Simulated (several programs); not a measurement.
**KCl (honeycomb monolayer) from semi-empirical methods to plane-wave DFT**

KCl as a honeycomb monolayer, relaxed with r2SCAN in the unnamed code, was computed with several methods. The sheet's in-plane cell has a = 5.153 Å, b = 5.153 Å (γ = 120.0°), and its outermost atoms lie 0.01 Å apart along the normal. K is surrounded by 3 Cl at 2.98 Å; Cl is surrounded by 3 K at 2.98 Å. (Calculated; spin-unpolarised; the phase may be known or hypothetical.)

```
K Cl
1.0
     5.15340    0.00000    0.00000
    -2.57670    4.46298    0.00000
     0.00000    0.00000   24.60000
K Cl
1 1
Direct
  0.33333 0.66667 0.33350
  0.66667 0.33333 0.33317
```
Two periodic directions, a and b.

Gaps and times are for a single point on this cell. Times are rough, from shared hosts (AMD EPYC 7R13 Processor; Arm Neoverse V1; NVIDIA H100 80GB HBM3), and each method has its own mesh and cell size. PM6 (MOPAC), PM7 (MOPAC), GFN1-xTB (tblite), GFN2-xTB (tblite) treat a cluster of cells at its zone centre, which samples few k points: where these miss a band edge, the gap comes out too large for that reason alone. Gaps from k meshes are read at a limited set of points (mesh, symmetry points, PBE's band edges), so each method's own least gap may be somewhat smaller. Force fields have no electrons; where one was fitted to this phase, its volume and modulus reflect the fit. xTB and the PM methods were fitted mostly to molecules, and can miss a solid's gap by electronvolts. Minimal bases can be far off for gaps. Times of the plane-wave ladder aren't listed, since it ran on unlike processors and cards. d marks a direct gap, i an indirect one (no mark: not told apart), a dash a value that wasn't computed or didn't pass its checks.

| method | kind | gap (eV) | atoms computed | processor time |
| --- | --- | --- | --- | --- |
| PM6 (MOPAC) | semi-empirical | 10.49 | cluster | – |
| PM7 (MOPAC) | semi-empirical | 12.28 | cluster | – |
| ffield.eim (LAMMPS) | force field | – | 2 | – |
| GFN1-xTB (tblite) | tight binding | 2.92 | cluster | – |
| GFN2-xTB (tblite) | tight binding | 2.47 | cluster | – |
| light PBE (260 eV and a coarse mesh) | light plane-wave | 4.77 i | 2 | 2.6 s |
| LDA | semilocal | 4.76 i | 2 | – |
| PBE | semilocal | 4.77 i | 2 | – |
| PBE/single zeta (GPAW) | small basis | 3.91 i | 2 | – |
| r2SCAN | semilocal | 5.61 i | 2 | – |
| HSE06 | hybrid | 5.94 i | 2 | – |
| r2SCANh | hybrid | 6.23 i | 2 | – |
| LC-ωPBE | hybrid | 10.47 i | 2 | – |
| PBE0 | hybrid | 6.65 i | 2 | – |

Against HSE06 (5.94 eV) and with closed or daggered gaps left aside, the nearest gap at the points sampled is that of r2SCANh (+0.29 eV) and the farthest that of PM7 (MOPAC) (+6.34 eV). HSE06 is only a yardstick of convenience: for gaps this wide it usually falls short of measured ones, so a larger value can be the better one.

Runs without a result: GLLB-SC (GPAW) (single point).

Relaxed on its own, the cell leaves this structure with ffield.eim (LAMMPS), so no volume is listed.
